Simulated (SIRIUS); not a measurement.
The system is TaS2.

```
Ta S
1.0
     0.00000    3.02369    3.02369
     3.02369    0.00000    3.02369
     3.02369    3.02369    0.00000
Ta S
1 2
Direct
  0.00000 0.00000 0.00000
  0.25000 0.25000 0.25000
  0.75000 0.75000 0.75000
```

The cell was built by a generator and needn't be a form met in nature.

```yaml
Program: SIRIUS 7.10.0
Task: relaxation of cell and atoms
Functional: PBE
Dispersion: D4
Potentials_or_basis: PseudoDojo 0.4.1 PBE standard (scalar relativistic)
Cutoff: 807 eV
Density_cutoff: 3227 eV
k_mesh: 4 × 4 × 4
Occupations: fermi-dirac, width 0.05 eV
Spin: no spin polarisation
```

At the start: pressure -4.4 GPa; volume 18.43 Å³/atom.

Question: How do energy, volume and symmetry change on relaxing?

Answer: Over 3 steps the energy falls by 8.7 meV/atom and the volume is 17.79 Å³/atom (-3.5 %); space group Fm-3m (No. 225, to 0.05 Å).

The path:
```csv
step,energy change (eV),largest force (eV/Å),pressure (GPa),volume (Å³)
1,0.0000,0.0000,-4.35,55.29
2,-0.0097,0.0001,-3.50,54.90
3,-0.0260,0.0001,0.14,53.37
```

Final structure:
```cif
data_structure
_symmetry_space_group_name_H-M 'P 1'
_symmetry_Int_Tables_number 1
_cell_length_a 4.2261
_cell_length_b 4.2261
_cell_length_c 4.2261
_cell_angle_alpha 60.000
_cell_angle_beta 60.000
_cell_angle_gamma 60.000
_cell_volume 53.37
loop_
_atom_site_label
_atom_site_type_symbol
_atom_site_fract_x
_atom_site_fract_y
_atom_site_fract_z
_atom_site_occupancy
Ta1 Ta 0.00000 0.00000 0.00000 1
S1 S 0.25000 0.25000 0.25000 1
S2 S 0.75000 0.75000 0.75000 1
```

Caveat: the k mesh is coarse (spacing up to 0.45 Å⁻¹), so the values aren't converged; pairwise dispersion overbinds metals, which lowers pressure and volume.

Time and hardware: the PBE+D4 cell relaxation behind this (3 atoms in its input) took 64 s on one thread of Arm Neoverse V2. The host was shared with other jobs.
